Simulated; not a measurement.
MgF2 (1T monolayer), relaxed with r2SCAN. In-plane lattice: a = 3.062 Å, b = 3.062 Å, γ = 120.0°; thickness between the outer nuclei 1.87 Å. Around Mg lie 6 F at 2.00 Å; around F lie 3 Mg at 2.00 Å.

4 runs of the program on this cell differ in the functional (and in the settings that go with it). Levels are in eV from each run's valence top; v1 is the last filled band, c1 the first empty one.

Run A, mean stress -1.6 N/m (compression positive):

| point | v2 | v1 | c1 | c2 |
| --- | --- | --- | --- | --- |
| Γ | -0.40 | -0.27 | 7.54 | 9.23 |
| M | -0.55 | -0.30 | 12.61 | 12.94 |
| K | -0.28 | -0.28 | 13.65 | 14.14 |

Run B, mean stress +2.0 N/m (compression positive):

| point | v2 | v1 | c1 | c2 |
| --- | --- | --- | --- | --- |
| Γ | -0.39 | -0.26 | 7.66 | 9.06 |
| M | -0.53 | -0.29 | 12.83 | 13.16 |
| K | -0.28 | -0.28 | 13.93 | 14.40 |

Run C, mean stress 0.0 N/m (compression positive):

| point | v2 | v1 | c1 | c2 |
| --- | --- | --- | --- | --- |
| Γ | -0.39 | -0.25 | 8.70 | 10.06 |
| M | -0.54 | -0.29 | 13.94 | 14.33 |
| K | -0.28 | -0.28 | 15.12 | 15.51 |

Run D, mean stress +0.3 N/m (compression positive):

| point | v2 | v1 | c1 | c2 |
| --- | --- | --- | --- | --- |
| Γ | -0.36 | -0.25 | 9.84 | 10.99 |
| M | -0.56 | -0.30 | 15.12 | 15.45 |
| K | -0.30 | -0.30 | 16.31 | 16.74 |

Question: Match the runs to LDA, PBE, r2SCAN, HSE06.

Answer: A is LDA, B is PBE, C is r2SCAN, D is HSE06. In order of the gap: LDA 7.54, PBE 7.66, r2SCAN 8.70, HSE06 9.84 eV. The stress vanishes for r2SCAN, which relaxed the cell.

Simulation only: spin-unpolarised, and no claim that this is the phase found in nature.

The program warns that its thresholds are loose for a hybrid's stress.

The meshes of the hybrids are coarse, so their gaps aren't converged to the digits shown.

Wall time of the runs with 3 atoms in the input: LDA single point, 3.6 s; PBE band structure, 4 s; r2SCAN single point, 8.4 s; PBE relaxation, 20 s; r2SCAN relaxation, 28 s; HSE06 single point, 66 s. They ran on 4 threads (processor not recorded). Launch command: `dft run input.yaml --threads 4 --pin off --max-ram 5529MiB --backend cpu --events-out ev --progress --plain --runs-dir out`. This isn't a like-for-like benchmark. The program was a development build.
